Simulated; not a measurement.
Computed with an electronic-structure code, DFT PBE, scalar-relativistic, plane waves, PAW. All cells share a 420 eV cutoff and Γ-centred k meshes spaced at most about 0.3 Å⁻¹ (about 0.25 or finer for metals, 2π included). No spin polarisation.

Temperature and zero-point effects are left out.

Two relaxed structures of Zn3SnO3:

A.

```yaml
crystal:
  lattice:
    - [3.31295, 0.00000, 0.00000]
    - [-1.65648, 2.86910, 0.00000]
    - [0.00000, 0.00000, 11.03390]
  atoms:
    - { symbol: Zn, position: [0.00000, 0.00000, 0.48431] }
    - { symbol: Zn, position: [0.33333, 0.66667, 0.24705] }
    - { symbol: Zn, position: [0.00000, 0.00000, 0.00852] }
    - { symbol: Sn, position: [0.33333, 0.66667, 0.78004] }
    - { symbol: O, position: [0.00000, 0.00000, 0.66625] }
    - { symbol: O, position: [0.33333, 0.66667, 0.42889] }
    - { symbol: O, position: [0.00000, 0.00000, 0.19195] }
```

B.

```yaml
crystal:
  lattice:
    - [3.45371, -3.14244, 0.00000]
    - [3.45371, 3.14244, 0.00000]
    - [-2.68607, 0.00000, 4.58864]
  atoms:
    - { symbol: Zn, position: [0.41546, 0.84360, 0.87540] }
    - { symbol: Zn, position: [0.62540, 0.62540, 0.45116] }
    - { symbol: Zn, position: [0.84360, 0.41546, 0.87540] }
    - { symbol: Sn, position: [0.14490, 0.14490, 0.39462] }
    - { symbol: O, position: [0.71057, 0.25387, 0.12844] }
    - { symbol: O, position: [0.98608, 0.98608, 0.64557] }
    - { symbol: O, position: [0.25387, 0.71057, 0.12844] }
```

Question: Which would you expect to be lower, and how large is the difference?

Answer: A is lower, by 48 meV/atom. A has space group P3m1 (No. 156), 15.0 Å³/atom and no gap on its mesh; B has space group Cm (No. 8), 14.2 Å³/atom and a gap of 0.23 eV. Counting O atoms around Sn and Zn (those within 1.25 times the shortest such distance or 1.15 times the sum of covalent radii, 1.27 where that leaves under three; a slash parts the counts of unlike sites), A has Zn 1/4, Sn 3 and B has Zn 3, Sn 3. The lower one is the more open, so pressure narrows the difference. Both come from invented guesses. The lowest form computed isn't among them: it has space group R3m (No. 160), 14.7 Å³/atom and lies 106 meV/atom below the best shown.

Kohn–Sham gaps at this level usually fall short of measured ones. Cells relaxed within their symmetry can be saddle points. Some structure types and database cells were kept out of the candidates from the start, so a known form may be missing.
